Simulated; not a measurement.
Theory: DFT PBE, scalar-relativistic, plane waves, PAW. Several structures of ScAl₄N were relaxed, and the powder pattern of one of them was computed from 10° to 70° in 2θ (λ = 1.5406 Å; lines under 1 % are left out).

Cu Kα1 powder pattern (kinematic, no thermal factors).
| 2θ (°) | relative intensity |
| --- | --- |
| 17.30 | 63 |
| 20.67 | 100 |
| 25.04 | 9 |
| 27.51 | 4 |
| 32.30 | 4 |
| 35.00 | 8 |
| 36.39 | 68 |
| 37.21 | 56 |
| 38.02 | 7 |
| 39.61 | 79 |
| 40.55 | 12 |
| 42.05 | 11 |
| 42.21 | 28 |
| 42.35 | 39 |
| 46.06 | 59 |
| 48.37 | 1 |
| 49.44 | 3 |
| 51.38 | 5 |
| 52.01 | 9 |
| 52.63 | 15 |
| 53.64 | 5 |
| 56.07 | 6 |
| 56.80 | 9 |
| 57.02 | 8 |
| 59.25 | 5 |
| 62.01 | 1 |
| 65.67 | 15 |
| 66.01 | 10 |
| 66.86 | 6 |
| 67.61 | 12 |
| 67.64 | 15 |
| 68.15 | 9 |
| 69.57 | 8 |
| 69.86 | 4 |

Problem. Which structure gives it?
A.

Space group P-6m2 (No. 187). a = 6.464 Å, b = 6.464 Å, c = 2.804 Å, α = 90.00°, β = 90.00°, γ = 120.00°
| atom | site | symmetry | x | y | z |
| --- | --- | --- | --- | --- | --- |
| Sc | 1e | -6m2 | 0.6667 | 0.3333 | 0.0000 |
| Al | 1c | -6m2 | 0.3333 | 0.6667 | 0.0000 |
| Al | 3k | mm2 | 0.7284 | 0.8642 | 0.5000 |
| N | 1a | -6m2 | 0.0000 | 0.0000 | 0.0000 |

B.

Space group Amm2 (No. 38). a = 4.934 Å, b = 4.730 Å, c = 10.246 Å, α = 90.00°, β = 90.00°, γ = 90.00°
```json
{"atom": "Sc", "site": "2a", "symmetry": "mm2", "x": "0.0000", "y": "0.0000", "z": "0.3810"}
{"atom": "Al", "site": "2a", "symmetry": "mm2", "x": "0.0000", "y": "0.5000", "z": "0.1614"}
{"atom": "Al", "site": "2b", "symmetry": "mm2", "x": "0.5000", "y": "0.5000", "z": "0.0422"}
{"atom": "Al", "site": "4e", "symmetry": "m..", "x": "0.5000", "y": "0.2491", "z": "0.2861"}
{"atom": "N", "site": "2a", "symmetry": "mm2", "x": "0.0000", "y": "0.5000", "z": "0.3426"}
```

C.

Space group P6/mmm (No. 191). a = 4.725 Å, b = 4.725 Å, c = 5.123 Å, α = 90.00°, β = 90.00°, γ = 120.00°
```csv
atom,site,symmetry,x,y,z
Sc,1a,6/mmm,0.0000,0.0000,0.0000
Al,4h,3m.,0.3333,0.6667,0.7411
N,1b,6/mmm,0.0000,0.0000,0.5000
```

D.

Space group F-43m (No. 216). a = 8.022 Å, b = 8.022 Å, c = 8.022 Å, α = 90.00°, β = 90.00°, γ = 90.00°
```json
{"atom": "Sc", "site": "4c", "symmetry": "-43m", "x": "0.2500", "y": "0.2500", "z": "0.2500"}
{"atom": "Al", "site": "16e", "symmetry": ".3m", "x": "0.1352", "y": "0.1352", "z": "0.8648"}
{"atom": "N", "site": "4a", "symmetry": "-43m", "x": "0.0000", "y": "0.0000", "z": "0.0000"}
```

Solution. B. Its strongest line, at 2θ = 20.67°, has d = λ/(2 sin θ) = 4.294 Å and is the (0 1 1) reflection of the conventional Amm2 cell with a = 4.934 Å, b = 4.730 Å, c = 10.246 Å. The others have their strongest lines at 42.7° (A); 38.1° (C); 37.1° (D).

The cells needn't be stable.
